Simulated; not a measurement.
# Run, CsCu2Br3

The input, for the program (plane waves, PAW):

```yaml
crystal:
  lattice:
    - [5.02265, 6.044857, 0.046337]
    - [4.778927, -5.850017, -0.277541]
    - [0.136156, -0.152478, -6.112622]
  atoms:
    - { symbol: Cs, position: [0.67516, 0.315414, 0.747694] }
    - { symbol: Cs, position: [0.316652, 0.6634, 0.243114] }
    - { symbol: Cu, position: [0.838961, 0.832803, 0.992989] }
    - { symbol: Cu, position: [0.161844, 0.153537, 0.496733] }
    - { symbol: Cu, position: [0.149539, 0.149931, 0.013911] }
    - { symbol: Cu, position: [0.847439, 0.84184, 0.500045] }
    - { symbol: Br, position: [0.112925, 0.885418, 0.757302] }
    - { symbol: Br, position: [0.88107, 0.124828, 0.250875] }
    - { symbol: Br, position: [0.588481, 0.834621, 0.754547] }
    - { symbol: Br, position: [0.412642, 0.16054, 0.259048] }
    - { symbol: Br, position: [0.838985, 0.593803, 0.25447] }
    - { symbol: Br, position: [0.158393, 0.406851, 0.744063] }
kpoints:
  mp_grid: { grid: [3, 3, 3], shift: [0.0, 0.0, 0.0] }
magnetization:
  spin_polarized: false
scf:
  occupations: { method: fermi_dirac }
  lower_state_search: "off"
  max_iter: 200
hamiltonian:
  pseudopotentials: { kind: paw }
  xc: pbe
basis:
  ecutwfc: 420
  fft_grid_basis: typed
output:
  forces: true
  stress: true
  eigenvalues: true
  bader: true
  populations: true
  elf: true
  write_potential: true
  volumetric_format: npy
  dos:
    e_range: [-12, 8]
    de: 0.05
    projected: { site_lists: { Br: [Br], Cs: [Cs], Cu: [Cu] } }
checkpoint:
  read: saved_state
```

The saved state is an earlier solution for the same cell, perhaps on another mesh. 

Output (shortened):

```
Free energy (F): -54550.5647 eV
Harris-Foulkes:  -54550.5647 eV  (|F-HF|=4.04e-8)
Internal energy: -54550.5643 eV  (E = F + TS)
E sigma→0 (E₀):  -54550.5645 eV
Entropy (-TS):   -0.0003 eV (-0.029 meV/atom)
Fermi energy:    6.2765 eV
--- Per-component energies (eV) ---
  E_band       = -2324.4260
  E_kinetic    = 2287.3448
  E_local      = -31182.9207  (includes V_loc(G=0)·N_el)
  E_nonlocal   = 2109.0756
  E_hartree    = 13907.6411
  E_xc         = -2284.2809
  E_vxc        = -1323.9955  (∫ρ·V_xc dr)
  E_paw        = -30324.9715  (= ΣΔE_a)
  E_vpaw       = -2029.2324  (= ΣTr[D̂ρ^β])
  E_aug_tail   = 0.0011  (compensation charges beyond the density's cutoff)
  E_ewald      = -9062.4539
  E_smearing   = -0.0003  (= −TS)
--- Stress (GPa, compression-positive) ---
        0.2869      -0.6376       0.7710
       -0.6376       0.7801      -0.7580
        0.7710      -0.7580      -0.4859
  P = ⅓ Tr σ = 0.1937 GPa (1.937 kbar)
```

Origin: a strained cell with displaced atoms, so it need not be a known compound.

The run behind this (12 atoms in its input) needed 92 s (wall time) on 2 threads (processor not recorded). The program was a development build.
